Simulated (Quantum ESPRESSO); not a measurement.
# TiO under changes of volume

One of the cells (15.056 Å³/atom); the others are scaled copies at fixed shape and fractional positions:

```
CELL_PARAMETERS angstrom
0.00000 2.46929 2.46929
2.46929 0.00000 2.46929
2.46929 2.46929 0.00000
ATOMIC_POSITIONS crystal
Ti 0.00000 0.00000 0.00000
O 0.25000 0.25000 0.25000
```

The cell comes from a database or a generator and needn't be the stable form of this composition.

```yaml
Program: Quantum ESPRESSO 7.5
Functional: PBE
Potentials_or_basis: SSSP 1.3 efficiency PBE
Cutoff: 748 eV
Density_cutoff: 5987 eV
k_mesh: 9 × 9 × 9
Occupations: fermi-dirac, width 0.05 eV
Spin: no spin polarisation
```

```csv
volume (Å³/atom),energy over the lowest point (meV/atom),pressure (GPa)
14.153,0.00,-16.8
14.454,33.33,-18.6
14.755,69.90,-20.2
15.056,?,?
15.357,151.10,-22.8
15.659,195.03,-23.9
15.960,240.76,-24.8
```

Problem. What does the run at 15.056 Å³/atom give?

Solution. Energy over the lowest point 109.27 meV/atom; pressure -21.6 GPa.

Worked out: A Birch-Murnaghan fit of order 3 (a polynomial in V^(-2/3)) to the other rows has no minimum within the range. It gives 109.27 meV/atom at 15.056 Å³/atom, against the run's 109.27, and -dE/dV = -21.6 GPa, against -21.6.

Energies are extrapolated to zero smearing.

Run times: 7 timed runs behind this (PBE single point; inputs of 2 atoms) took 16 to 26 s of wall time each (median 17 s), on one thread of Intel Xeon Platinum 8259CL (Skylake/Cascade Lake). Launch command: `OMP_NUM_THREADS=1 pw.x -in pw.in > pw.out`. The hosts were shared with other jobs.
